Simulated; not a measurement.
## Structure search for Be3GeF2

Level of theory: DFT PBE, scalar-relativistic, plane waves, PAW. Settings: cutoff 420 eV, Γ-centred meshes spaced at most about 0.3 Å⁻¹, and about 0.25 Å⁻¹ or finer for metals (2π included), Gaussian smearing. No spin polarisation.

Formation energies are uncorrected and refer to the elements' standard structures at the same level (F₂ as a molecule).

Temperature and zero-point effects are left out. The comparison covers the computed candidates alone. Weakly bound directions are ill-defined at this level, which has no dispersion term (P4/mmm at 17.3 Å³/atom), and this can change margins and order among such cells. The zero gap of P-3m1, P4/mmm at 11.1 Å³/atom may come from the functional, which often closes small gaps.

Invented guesses were relaxed alike, and ends that match in structure were merged. ΔE counts from the first row. Coordination counts F atoms around Be and Ge (those within 1.25 times the shortest such distance or 1.15 times the sum of covalent radii, 1.27 where that leaves under three; a plus sign parts nearer from farther groups; the shortest distance is added where it exceeds 1.18 times the sum of covalent radii; a slash parts the counts of unlike sites). The ends were matched against large subsets of the Crystallography Open Database and the Materials Project, so a missing match doesn't prove that a structure is unreported.

```tsv
#	reached from	type and space group	atoms	Å³/atom	coordination	ΔE (meV/atom)	gap on mesh (eV)	in databases
1	Li3CeBi2 type (P-3m1)	P-3m1 (No. 164)	6	11.7	Be 1/6+6 from 3.1 Å, Ge 6 from 2.4 Å	0	0.00	no match
2	ordered mixture on the cation sites of cuprite	R-3m (No. 166)	6	11.5	Be 2 from 1.9 Å, Ge 2 from 2.4 Å	10	0.00	no match
3	random cell	P4/mmm (No. 123)	6	17.3	Be 4 from 1.9 Å/2+8 from 4.2 Å, Ge 8 from 4.7 Å	214	0.00	no match
4	ordered mixture on the cation sites of antifluorite, changed on relaxing	P4/mmm (No. 123)	6	11.1	Be 4/8 from 3.1 Å, Ge 8 from 3.1 Å	252	0.00	no match
```

The lowest: Space group P-3m1 (No. 164), trigonal, a = 4.066 Å, c = 4.904 Å. Be on a site of symmetry 3m has 1 F at 1.57 Å and 6 Be at 2.39–2.51 Å; Be on a site of symmetry -3m has 6 Be at 2.39 Å and 2 Ge at 2.45 Å; Ge has 6 F at 2.39 Å and 2 Be at 2.45 Å; F is surrounded by 1 Be at 1.57 Å and 3 Ge at 2.39 Å. Its energy over the elements is −0.77 eV/atom. It lies below the elements, which doesn't yet make it stable against other compounds or structures. An observed structure of this formula, if there is one, may be missing.

```cif
data_structure
_symmetry_space_group_name_H-M 'P-3m1'
_symmetry_Int_Tables_number 164
_cell_length_a 4.0661
_cell_length_b 4.0661
_cell_length_c 4.9042
_cell_angle_alpha 90.000
_cell_angle_beta 90.000
_cell_angle_gamma 120.000
_cell_volume 70.22
loop_
_atom_site_label
_atom_site_type_symbol
_atom_site_symmetry_multiplicity
_atom_site_Wyckoff_symbol
_atom_site_fract_x
_atom_site_fract_y
_atom_site_fract_z
_atom_site_occupancy
Be1 Be 2 d 0.33333 0.66667 0.41033 1
Be2 Be 1 b 0.00000 0.00000 0.50000 1
Ge1 Ge 1 a 0.00000 0.00000 0.00000 1
F1 F 2 d 0.33333 0.66667 0.08973 1
```

The second: Space group R-3m (No. 166), trigonal, a = 4.584 Å, c = 11.331 Å. Be is surrounded by 2 F at 1.93 Å, 4 Be at 2.29 Å and 2 Ge at 2.29 Å; Ge has 6 Be at 2.29 Å, 2 F at 2.37 Å and 6 F at 3.00 Å; F is surrounded by 3 Be at 1.93 Å, 1 Ge at 2.37 Å, 3 F at 2.82 Å and 3 Ge at 3.00 Å. The shortest distance is 1.57 Å (Be–F) in the first and 1.93 Å (Be–F) in the second. Cells relaxed within their symmetry can be saddle points.

```
CELL_PARAMETERS angstrom
2.29217 1.32338 3.77703
-2.29217 1.32338 3.77703
0.00000 -2.64677 3.77703
ATOMIC_POSITIONS crystal
Be 0.00000 0.50000 0.00000
Be 0.50000 0.00000 0.00000
Be 0.00000 0.00000 0.50000
Ge 0.50000 0.50000 0.50000
F 0.70953 0.70953 0.70953
F 0.29047 0.29047 0.29047
```

Some candidate types were left out of the draw beforehand, so a known form may be missing.
